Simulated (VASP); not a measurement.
# ZnS: energy and pressure at two fixed cells

ZnS, R3m (no. 160), 2 atoms in the cell. SCAN; PAW potentials Zn, S (PBE set).

The cell is changed on purpose: last atom moved by 0.05 Å along a1+a2+a3.

Second cell: the displaced cell, volume scaled by 1.03.

## Input

INCAR:
```
SYSTEM = ZnS
PREC = Accurate
ENCUT = 900
EDIFF = 1E-8
ISMEAR = 0
SIGMA = 0.02
LREAL = .FALSE.
LASPH = .TRUE.
GGA_COMPAT = .FALSE.
ALGO = Normal
NELM = 150
ISIF = 2
LWAVE = .FALSE.
LCHARG = .FALSE.
METAGGA = SCAN
LMIXTAU = .TRUE.
NBANDS = 16
KPAR = 4
ADDGRID = .TRUE.
LMAXTAU = 8
```

KPOINTS:
```
Automatic mesh
0
Gamma
  10 10 10
  0 0 0
```

POSCAR.step1:
```
ZnS
1.0
    0.0000000000      2.7287542152      2.7287542152
    2.7287542152      0.0000000000      2.7287542152
    2.7287542152      2.7287542152      0.0000000000
Zn S
1 1
Direct
    0.7500000000      0.7500000000      0.7500000000
    0.0053418800      0.0053418800      0.0053418800
```

POSCAR.step2:
```
ZnS
1.0
    0.0000000000      2.7020000000      2.7020000000
    2.7020000000      0.0000000000      2.7020000000
    2.7020000000      2.7020000000      0.0000000000
Zn S
1 1
Direct
    0.7500000000      0.7500000000      0.7500000000
    0.0053418800      0.0053418800      0.0053418800
```

Commands (each step's output is kept before the next begins):
```
cat potpaw_PBE.64/Zn/POTCAR potpaw_PBE.64/S/POTCAR > POTCAR
cp POSCAR.step1 POSCAR
mpirun -np 4 vasp_std > vasp.out
rm WAVECAR CHG
cp POSCAR.step2 POSCAR
mpirun -np 4 vasp_std > vasp.out
```

## Result

- Energy of the cell in POSCAR.step1 less that of the cell in POSCAR.step2 (eV/atom): 0.0092
- Pressure on the cell in POSCAR.step2 (GPa): -1.3
- Gap of the cell in POSCAR.step2 on the mesh (eV): 2.57

POSCAR.step1 is the displaced cell, volume scaled by 1.03; POSCAR.step2 is the given cell with its last atom moved by 0.05 A along a1+a2+a3, and the other values belong to it.

Limits: One atom is displaced by 0.05 Å on purpose; pressure, forces and gap belong to that cell (POSCAR.step2), and the energy difference is that of POSCAR.step1 less this one; the gap is that of the mesh's own k points, so odd and even meshes can disagree.

VASP 6.6.1 took 364 s on 4 cores (AMD EPYC 9R45 (Zen 5)), a shared host.
